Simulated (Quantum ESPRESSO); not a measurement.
Runs of Quantum ESPRESSO 7.5 on TaO2. The structure is trigonal, space group R-3m (No. 166). The conventional cell has a = 3.056 Å, b = 3.056 Å, c = 13.860 Å, α = 90.00°, β = 90.00°, γ = 120.00°. Ta (site symmetry -3m) is surrounded by 6 O at 2.09 Å. O (site symmetry 3m) is surrounded by 3 Ta at 2.09 Å. The cell was built by a generator and needn't be a form met in nature.

```csv
spin,U,magnetic state asked for,mixing beta,iterations with occupations held,mixing mode,other keys,gap on the mesh (eV),moment (μB),largest force (eV/Å)
"collinear, ferromagnetic start",Ta d U = 2 eV,free,0.3,5,-,-,none,0.11,0.99
"collinear, ferromagnetic start",Ta d U = 3 eV,free,0.3,5,-,-,none,0.11,1.00
off,Ta d U = 2 eV,nm,0.3,8,-,-,none,-,0.99
"collinear, ferromagnetic start",Ta d U = 7 eV,free,0.3,5,-,-,1.10,(a),(b)
"collinear, ferromagnetic start",Ta d U = 0.001 eV,free,0.2,8,TF,mixing_mode = TF; mixing_beta = 0.2; mixing_ndim = 12,none,0.02,0.98
```

Alike in all rows: task single point; level LDA+U; potentials or basis GBRV 1.5 LDA; cell as given; k mesh 3 × 3 × 3; cutoff (eV) 612; smearing gaussian 0.05 eV; the mesh is coarse, so values aren't converged.

Q: Estimate the missing entries.

A: (a) 1.00; (b) 1.94.

Caveats: all runs use coarse meshes; an odd number of electrons without spin polarisation forces a metal (some runs); a magnetic or distorted state may lie lower (some runs); U without spin polarisation on a metal has little footing (some runs); spin-orbit coupling is left out, which moves the levels of the heavy elements (some runs); an odd mesh through Γ misses points on the zone boundary, where band edges often lie (some runs); forces of over 1 eV/Å show positions far from the minimum, so gaps and moduli don't describe the material at rest (some runs).

A k mesh can miss the band edges, and the runs leave out spin-orbit coupling on Ta.

A gap of «none» marks a metal or a gap under the smearing width.

Run times: 5 timed runs behind this (LDA+U single point; inputs of 3 atoms) took 41 s to 3.9 min of wall time each (median 58 s), on one thread of Arm Neoverse V2. The hosts were shared with other jobs, which can slow a run.
